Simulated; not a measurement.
## H started on a P site in chalcopyrite CdSiP2, 64 atoms, charge 0

These are results of an electronic-structure code, DFT, PBEsol, PAW, plane waves, not measurements.

Command:

```sh
dft run in.yaml --threads 8 --pin off --max-ram 118750MiB --runs-dir r --events-out ev --progress --plain --backend cuda --devices 0, --max-vram 170GiB
```

The input less its lattice and atoms:

```yaml
crystal:
  symmetry: { detect: false }
kpoints:
  mp_grid: { grid: [1, 1, 1], shift: [0.25, 0.25, 0.25] }
hamiltonian:
  xc: pbesol
scf:
  occupations: { method: fermi_dirac, width: 0.01 }
relax:
  f_tol: 0.03
  max_steps: 80
  escape_saddle: false
  adjacent_minimum: "off"
output:
  forces: true
  eigenvalues: true
  populations: true
```

Start:

```xyz
64
Lattice="11.2895 -0.0001 0.0000 -0.0001 11.2895 0.0000 0.0000 0.0000 10.5006" Properties=species:S:1:pos:R:3 pbc="T T T"
Cd    0.0328    0.0169   10.4992
Cd   11.2811    5.6311    0.0066
Cd    5.6366    0.0169    0.0040
Cd    5.6430    5.6576   10.4805
Cd    0.0280    2.8290    2.6440
Cd   11.2670    8.4791    2.6227
Cd    5.6359    2.8209    2.6209
Cd    5.5984    8.4586    2.6213
Cd    2.7923   11.2557    7.8767
Cd    2.7917    5.6487    7.8680
Cd    8.4726   11.2796    7.8955
Cd    8.4689    5.6404    7.8686
Cd    2.8429    2.8336    5.2382
Cd    2.8232    8.4779    5.2349
Cd    8.4559    2.8212    5.2354
Cd    8.4563    8.4813    5.2674
Si    0.0388   11.2683    5.2246
Si   11.2769    5.6899    5.2334
Si    5.6489    0.0163    5.2546
Si    5.6416    5.6500    5.2265
Si    2.8088    0.0132    2.6413
Si    2.7942    5.6609    2.6389
Si    8.5026    0.0130    2.6404
Si    8.4608    5.6417    2.5896
Si    2.8264    2.8322   10.4767
Si    2.8158    8.4738    0.0049
Si    8.4733    2.8105   10.4916
Si    8.4521    8.4396    0.0020
Si   11.2671    2.8224    7.8730
Si    0.0063    8.4641    7.8621
Si    5.6077    2.8376    7.8865
Si    5.6679    8.4816    7.8432
P     1.6241    1.3959    1.2722
P     1.6571    7.0882    1.3304
P     7.2876    1.3869    1.3006
P     7.3005    7.0529    1.2905
P     1.2000    1.4146    6.5898
P     1.1507    7.0503    6.5648
P     6.7911    1.3877    6.5404
P     3.9994    4.2411    1.3163
P     3.9625    9.8633    1.3046
P     9.6543    4.2391    1.2981
P     9.6057    9.8836    1.3156
P     4.2320    1.1881    3.9447
P     4.2357    6.8332    3.9069
P     9.8411    1.2058    3.9313
P     9.8961    6.7889    3.9356
P     1.3572    4.4661    3.9221
P     1.3631   10.1197    3.9168
P     7.0314    4.4543    3.9138
P     7.0628   10.0881    3.9623
P     1.3964    4.0033    9.1724
P     1.4010    9.5834    9.1897
P     7.0718    3.9678    9.1983
P     7.0646    9.6218    9.1947
P     4.4989    4.2429    6.5525
P     4.4485    9.9102    6.5861
P    10.1089    4.2323    6.5654
P    10.1047    9.9031    6.5500
P     4.2216    1.6629    9.1966
P     4.2305    7.3014    9.1546
P     9.9042    1.6439    9.1817
P     9.8682    7.3035    9.2141
H     6.7907    7.0432    6.5509
```

Steps:

```
 step  energy less the first (eV)  largest force component (eV/Å)
start                       0.000                           1.239
    1                      -0.810                           0.776
    2                      -1.149                           0.638
    3                      -1.359                           0.696
    4                      -1.571                           0.717
    5                      -1.723                           0.105
    6                      -1.746                           0.215
    7                      -1.773                           0.151
    8                      -1.801                           0.135
    9                      -1.814                           0.104
   10                      -1.823                           0.036
   11                      -1.823                           0.017
```

A structure on the way, about -1.15 eV from the start:

```xyz
64
Lattice="11.2895 -0.0001 0.0000 -0.0001 11.2895 0.0000 0.0000 0.0000 10.5006" Properties=species:S:1:pos:R:3 pbc="T T T"
Cd    0.0081    0.0006    0.0033
Cd   11.2863    5.6475   10.4983
Cd    5.6296    0.0148    0.0211
Cd    5.6239    5.6661   10.4976
Cd    0.0125    2.8204    2.6334
Cd   11.2595    8.4680    2.6390
Cd    5.6326    2.8184    2.6115
Cd    5.6098    8.4538    2.6232
Cd    2.8209   11.2697    7.8790
Cd    2.8378    5.6515    7.8708
Cd    8.4593    0.0043    7.9039
Cd    8.4874    5.6554    7.9028
Cd    2.8469    2.8494    5.2672
Cd    2.8447    8.4699    5.2483
Cd    8.4374    2.8206    5.2328
Cd    8.4663    8.4649    5.2821
Si    0.0081    0.0032    5.2434
Si   11.2837    5.6554    5.2451
Si    5.6288   11.2874    5.2682
Si    5.7979    5.7388    5.2985
Si    2.8156    0.0059    2.6237
Si    2.8211    5.6649    2.6311
Si    8.4768   11.2782    2.6328
Si    8.4421    5.6169    2.6011
Si    2.8216    2.8368   10.4831
Si    2.8345    8.4538   10.4843
Si    8.4672    2.8315   10.4875
Si    8.4477    8.4850    0.0006
Si   11.2789    2.8330    7.8670
Si   11.2894    8.4695    7.8610
Si    5.6088    2.8355    7.8425
Si    5.8252    8.4281    7.8203
P     1.6511    1.4168    1.3021
P     1.6301    7.0672    1.3120
P     7.2910    1.4082    1.3149
P     7.2905    7.0597    1.3119
P     1.1739    1.4183    6.5563
P     1.1645    7.0529    6.5507
P     6.8065    1.4003    6.5636
P     3.9750    4.2382    1.3051
P     3.9734    9.8731    1.3010
P     9.6480    4.2222    1.3005
P     9.6392    9.8743    1.3060
P     4.2237    1.1686    3.9344
P     4.2535    6.7844    3.9659
P     9.8687    1.1694    3.9349
P     9.8160    6.8050    3.9649
P     1.4031    4.4804    3.9415
P     1.4038   10.1122    3.9374
P     7.0361    4.4457    3.8986
P     7.0304   10.0822    3.9597
P     1.4002    4.0040    9.1659
P     1.3960    9.6196    9.1877
P     7.0207    4.0023    9.1625
P     7.0385    9.6872    9.2384
P     4.5146    4.2863    6.5290
P     4.5120    9.8414    6.5910
P    10.0915    4.2292    6.5320
P    10.1168    9.8918    6.5765
P     4.2250    1.6533    9.1825
P     4.2836    7.3179    9.1306
P     9.8805    1.6549    9.1851
P     9.8522    7.3207    9.1746
H     6.4474    6.9446    6.4160
```

End:

```
Cd Si P H
1.0
    11.28946   -0.00006   -0.00003
    -0.00006   11.28946   -0.00003
    -0.00003   -0.00003   10.50063
Cd Si P H
16 16 31 1
Direct
  0.00034 0.00036 0.00157
  0.00159 0.50353 0.99895
  0.49613 0.00728 0.00717
  0.49777 0.50510 0.00095
  0.99874 0.24974 0.25010
  0.99512 0.74590 0.26109
  0.49465 0.24566 0.24372
  0.50147 0.75174 0.25291
  0.25447 0.99974 0.74821
  0.25743 0.50516 0.75104
  0.75442 0.00239 0.75556
  0.76438 0.49698 0.76313
  0.24487 0.25112 0.49764
  0.25511 0.75021 0.50429
  0.74741 0.24867 0.49941
  0.71852 0.73570 0.54959
  0.99882 0.99806 0.50049
  0.99681 0.50447 0.50052
  0.49889 0.00025 0.49867
  0.49562 0.48789 0.48284
  0.24819 0.99905 0.24930
  0.24606 0.50159 0.24528
  0.75087 0.99681 0.25445
  0.74941 0.50236 0.25078
  0.24851 0.25208 0.99661
  0.25727 0.75073 0.99277
  0.75005 0.25407 0.00048
  0.75009 0.75610 0.00265
  0.00153 0.25138 0.74875
  0.00253 0.75417 0.74787
  0.50001 0.25065 0.74510
  0.53217 0.75549 0.73842
  0.14637 0.12632 0.12446
  0.14627 0.63051 0.12186
  0.64954 0.12503 0.12736
  0.64672 0.62714 0.12495
  0.10328 0.12304 0.62491
  0.10431 0.62468 0.62607
  0.60438 0.12241 0.62532
  0.35105 0.37622 0.12156
  0.35406 0.87422 0.12562
  0.85548 0.37860 0.12435
  0.85714 0.87435 0.12922
  0.37181 0.10346 0.37399
  0.37157 0.60152 0.36946
  0.87485 0.10308 0.37571
  0.85835 0.61056 0.39176
  0.11982 0.40033 0.37307
  0.12569 0.89410 0.37753
  0.62435 0.38769 0.36390
  0.62826 0.89049 0.38560
  0.12574 0.35787 0.87074
  0.12710 0.85574 0.87393
  0.62131 0.35733 0.87301
  0.62510 0.86523 0.88564
  0.39433 0.37316 0.62018
  0.40380 0.87354 0.62785
  0.89541 0.37326 0.62141
  0.89292 0.87273 0.62402
  0.37513 0.14902 0.87363
  0.39017 0.65271 0.86275
  0.87700 0.15072 0.87735
  0.87581 0.65472 0.87594
  0.55984 0.58119 0.55979
```

Self-consistency was reached.

Time: 9.1 s of wall time on one NVIDIA GB200 with 8 processor threads, on a host shared with other runs; peak host memory 2 GiB.

Q: How much energy did the relaxation gain, and which atom moved most?

A: 1.82 eV in 11 steps, from a start with small random displacements; atom 64 (H) moved 0.95 Å, the median atom 0.06 Å (drift of the whole cell removed).

The one k point has no symmetry partners, which can distort the end along one axis.
